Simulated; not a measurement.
Notes on CuO

```
CELL_PARAMETERS angstrom
4.26970 2.13485 2.13485
2.13485 4.26970 2.13485
2.13485 2.13485 4.26970
ATOMIC_POSITIONS crystal
Cu 0.00000 0.00000 0.00000
Cu 0.50000 0.50000 0.50000
O 0.25000 0.25000 0.25000
O 0.75000 0.75000 0.75000
```

Single point with PBE, collinear spin. Cutoff 420 eV, PAW datasets, 7×7×7 Γ-centred k mesh, fermi-dirac filling (width 0.063 eV).

The state carries no moments; the state need not be the lowest.

(1) Which element gives electrons and which takes them?

(2) What is the formation energy?

(3) What do density and ELF say about some of the short contacts?

(4) What does the stress say?

(5) What happens at the Fermi level?

Origin: a known structure type with other elements, at an estimated volume, so it need not be a known compound. Caveats: the k mesh is coarse if the cell is a metal.

Answers

(1) Bader charges in e: Cu +1.05, O -1.05. In the mean Cu gives up most and O takes most.

(2) -0.38 eV an atom against the elements' usual phases (free molecules for gases, crystals otherwise, with no correction for O₂ or N₂), so it is bound against them; other compounds may still compete. Relaxing would lower it.

(3) Cu–O at 2.13 Å: least valence density 0.42 e/Å³ and ELF 0.16 there. These are pseudo-fields; inside the PAW spheres they differ from the all-electron ones.

(4) The pressure is -2.9 GPa (compression positive), so with the atoms held at these fractions the cell would first shrink.

(5) It is a metal, with about 3.5 states/eV a cell as the mean within 0.25 eV of the Fermi level, mostly Cu d (55 %) and O p (42 %).

Timing: the run behind this (4 atoms in its input) took 30 s of wall time on one thread (processor not recorded). The program was a development build.
